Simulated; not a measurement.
Input

```yaml
crystal:
  lattice:
    - [2.5942296744, 0.0, 0.0]
    - [0.0, 2.5942296744, 0.0]
    - [0.0, 0.0, 2.5942296744]
  atoms:
    - { symbol: Au, position: [0.0, 0.0, 0.0] }
hamiltonian:
  xc: lda
  pseudopotentials:
    kind: paw
    paw:
      Au: "pseudopotentials/Au.paw"
basis:
  ecutwfc: 420
  fft_grid_basis: typed
kpoints:
  mp_grid: { grid: [13, 13, 13], shift: [0, 0, 0] }
magnetization:
  spin_polarized: false
scf:
  occupations: { method: fermi_dirac, width: 0.1 }
  lower_state_search: "off"
output:
  stress: true
  write_density: true
  write_potential: true
  elf: true
  volumetric_format: npy
```

Terminal output

```
Warning: the record states the generating functional pbe (its physics header spells it `PBE`), which answers neither for hamiltonian.xc's functional nor for the lda family's — results may be inconsistent (PPs are generated against a specific XC)
Engine: dft, aarch64-unknown-linux-gnu
Pseudopotentials: kind: paw
Pseudopotential: Au, paw, valence charge 19, recommended cutoff 420 eV (normal) 
Functional definition: SPW92
  exchange = slater_x
  correlation = pw_c
Crystal: 1 atoms, lattice volume = 17.459 Å³
Basis set: ecut = 420 eV, 341 PW (Γ)
Bands: 14, of which v1, the nominal top of the filled ones, is band 10 counted from 1 (9 counted from 0)
Symmetry: 48 space group operations
Space group: Pm-3m (ITA 221), of the structure as read, at distance tolerance 2.6e-5 Å
k-points: 84 of 2197
Non-local potential: Au, projectors of the file, l = 0: 3, l = 1: 2, l = 2: 2, l = 3: 1
PAW form: soft (Blöchl's): semilocal exchange-correlation on the pseudo side does not see the compensation charge
PAW frozen core: Au, regenerated for the run's functional, and the local potential with it (the file was generated under x = pbe(κ = 0.804, μ = 0.2195149727645171), c = pbe(β = 0.06672455060314922))
PAW one-centre angular grid: Au, 590 points (default); XC on 64 Gauss nodes
Initial density: superposition of atomic densities (neutral atoms: chi_scale 0, normalization atom), corrected by the library's trained network
Initial wavefunctions: pseudopotential atomic-orbital guess
Functional: x = slater, c = lda
SCF iter   1: F=—  HF=-12864.621332 eV  |F-HF|=—  |Δ(HF+E_count)|=         —  Δρ=5.88e-3  dr2=3.91e-3  ethr=1.77e-3  ⟨swp⟩=4.8  Hψ=5965  notcnv=0
SCF iter   2: F=—  HF=-12864.620671 eV  |F-HF|=—  |Δ(HF+E_count)|=   6.61e-4  Δρ=2.92e-3  dr2=8.37e-4  ethr=2.06e-5  ⟨swp⟩=1.1  Hψ=1885  notcnv=0
SCF iter   3: F=—  HF=-12864.620400 eV  |F-HF|=—  |Δ(HF+E_count)|=   2.71e-4  Δρ=3.05e-4  dr2=6.40e-6  ethr=4.41e-6  ⟨swp⟩=2.1  Hψ=1539  notcnv=0
SCF iter   4: F=—  HF=-12864.620402 eV  |F-HF|=—  |Δ(HF+E_count)|=   2.08e-6  Δρ=6.76e-5  dr2=6.51e-7  ethr=3.37e-8  ⟨swp⟩=2.5  Hψ=1877  notcnv=0
iter 5 did not close the SCF: its close was put off for the readings that it lacked (scf_convergence_deferred on its scf_iter line)
SCF iter   5: F=-12864.620402 eV  HF=-12864.620402 eV  |F-HF|=7.18e-9  |Δ(HF+E_count)|=   6.41e-8  Δρ=9.82e-6  dr2=9.97e-9  ethr=3.43e-9  ⟨swp⟩=2.8  Hψ=2049  notcnv=0
SCF iter   6: F=-12864.620402 eV  HF=-12864.620402 eV  |F-HF|=5.46e-12  |Δ(HF+E_count)|=   2.42e-9  Δρ=3.99e-7  dr2=5.49e-12  ethr=5.25e-11  ⟨swp⟩=5.0  Hψ=5983  notcnv=0
SCF 1 converged in 6 iterations: F = -12864.620402 eV  dr2 = 5.49e-12
SCF converged after 6 iterations
Free energy (F): -12864.620402 eV
Harris-Foulkes:  -12864.620402 eV  (|F-HF|=5.46e-12)
Internal energy: -12864.605335 eV  (E = F + TS)
E sigma→0 (E₀):  -12864.612868 eV
Entropy (-TS):   -0.015067 eV (-15.067 meV/atom)
Fermi energy:    19.261016 eV
--- Per-component energies (eV) ---
  E_band       = -230.213485
  E_kinetic    = 607.815573
  E_local      = -1844.286490  (includes V_loc(G=0)·N_el)
  E_nonlocal   = 80.531767
  E_hartree    = 784.687852
  E_xc         = -227.839972
  E_vxc        = -276.483643  (∫ρ·V_xc dr)
  E_paw        = -9423.374608  (= ΣΔE_a)
  E_vpaw       = -367.167704  (= ΣTr[D̂ρ^β])
  E_aug_tail   = 0.001340  (compensation charges beyond the density's cutoff)
  E_ewald      = -2842.663516
  E_core_change = 0.522718  (= ΣΔE_core)
  E_smearing   = -0.015067  (= −TS)
  E_closure    = 0.000000  (closes the sum)
  Σ components = -12864.620402   (vs F -12864.620402, Δ=0.00e0)
--- Stress (GPa, compression-positive) ---
       15.630361       0.000000      -0.000000
        0.000000      15.630361       0.000000
        0.000000       0.000000      15.630361
  P = ⅓ Tr σ = 15.6304 GPa (156.304 kbar)
--- Band table (eV; the first three rows and the last of 84) ---
  k-point 0: bands = ["-86.1682", "-37.3198", "-37.3198", "-37.3198", "9.8785", "12.2914", "12.2914", "17.8850", "17.8850", "17.8850", "33.9755", "33.9755", "33.9755", "39.7636"]
  k-point 1: bands = ["-86.1671", "-37.3424", "-37.3180", "-37.3180", "10.0459", "12.3199", "12.4372", "17.7502", "17.7502", "17.8957", "32.7832", "34.2630", "34.2630", "40.4362"]
  k-point 2: bands = ["-86.1640", "-37.4050", "-37.3129", "-37.3129", "10.4933", "12.4001", "12.9021", "17.3945", "17.3945", "17.9254", "30.5156", "35.0636", "35.0636", "39.8957"]
  k-point 83: bands = ["-86.1105", "-37.6249", "-37.6245", "-37.6245", "13.1961", "13.2446", "13.2446", "19.3017", "19.3017", "27.5243", "28.6894", "28.6894", "29.1485", "35.1770"]
```

Command:

```sh
dft run input.yaml --threads 2 --pin off --max-ram 5120MiB --backend cpu --events-out ev --progress --plain --runs-dir out
```

On 2 threads of Arm Neoverse V1 (shared host) this took about 0.99 s of wall time and 1.8 s of CPU time.
